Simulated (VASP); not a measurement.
# NaH: relaxation of the cell

NaH, P1 (no. 1), 2 atoms in the cell. PBE, relaxation of the cell; PAW potentials Na_pv, H (PBE set).

The cell is changed on purpose: volume scaled by 1.06, cell strained at random, atoms moved.

## Input

INCAR.step1:
```
SYSTEM = NaH
PREC = Accurate
ENCUT = 500
EDIFF = 1E-7
ISMEAR = 0
SIGMA = 0.05
LREAL = .FALSE.
LASPH = .TRUE.
NELM = 100
ALGO = Normal
LWAVE = .FALSE.
LCHARG = .FALSE.
IBRION = 2
NSW = 80
ISIF = 3
EDIFFG = -0.002
POTIM = 0.5
ISYM = 0
KPAR = 4
```

INCAR.step4, as INCAR.step1 but for:
```
- IBRION = 2
- NSW = 80
- ISIF = 3
- EDIFFG = -0.002
- POTIM = 0.5
+ NSW = 0
+ ISIF = 2
```

KPOINTS:
```
k-points
0
Gamma
  7 7 7
```

POSCAR.step1:
```
NaH
1.0
   -0.0102710000      2.5302220000      2.5140770000
    2.4950900000      0.0081500000      2.4956570000
    2.4909840000      2.5076960000      0.0122550000
Na H
1 1
Direct
   -0.0065610000      0.0057380000      0.0059660000
    0.5065610000      0.4942620000      0.4940340000
```

POSCAR.step4:
```
NaH
1.0
   -0.0000638420      2.4139206006      2.4141869683
    2.4143607790      0.0001092368      2.4140595994
    2.4143310283      2.4136935954      0.0001032800
Na H
1 1
Direct
    0.9999847436      0.0000162431      0.0000099917
    0.5000152564      0.4999837569      0.4999900083
```

Commands (each step's output is kept before the next begins):
```
cat potpaw_PBE.64/Na_pv/POTCAR potpaw_PBE.64/H/POTCAR > POTCAR
cp INCAR.step1 INCAR
cp POSCAR.step1 POSCAR
mpirun -np 4 vasp_std > vasp.out
cp CONTCAR POSCAR
mpirun -np 4 vasp_std > vasp.out
cp CONTCAR POSCAR
mpirun -np 4 vasp_std > vasp.out
# POSCAR: the CONTCAR of the step before
cp INCAR.step4 INCAR
cp POSCAR.step4 POSCAR
mpirun -np 4 vasp_std > vasp.out
```

## Result

- Volume (Å³/atom): 14.069
- Cell lengths a, b, c (Å): 3.4140, 3.4142, 3.4139
- Cell angles (degrees): 59.99, 60.01, 60.00
- Pressure in a fresh run at the final cell (GPa): -0.01
- Pressure printed at the end of the relaxation (GPa): -0.01
- Volume after each relaxation (Å³/atom): 14.094, 14.069, 14.069
- Ionic steps of each relaxation: 16 × 4 × 1
- Ionic steps, all stages: 22
- Electronic steps, all stages: 137

Limits: the start was distorted on purpose (volume up by 6 %, random strain, atoms moved at random), so the space group given is the start's and not the crystal's.

VASP 6.6.1 took 74 s on 4 cores (AMD EPYC 9R45 (Zen 5)), a shared host.
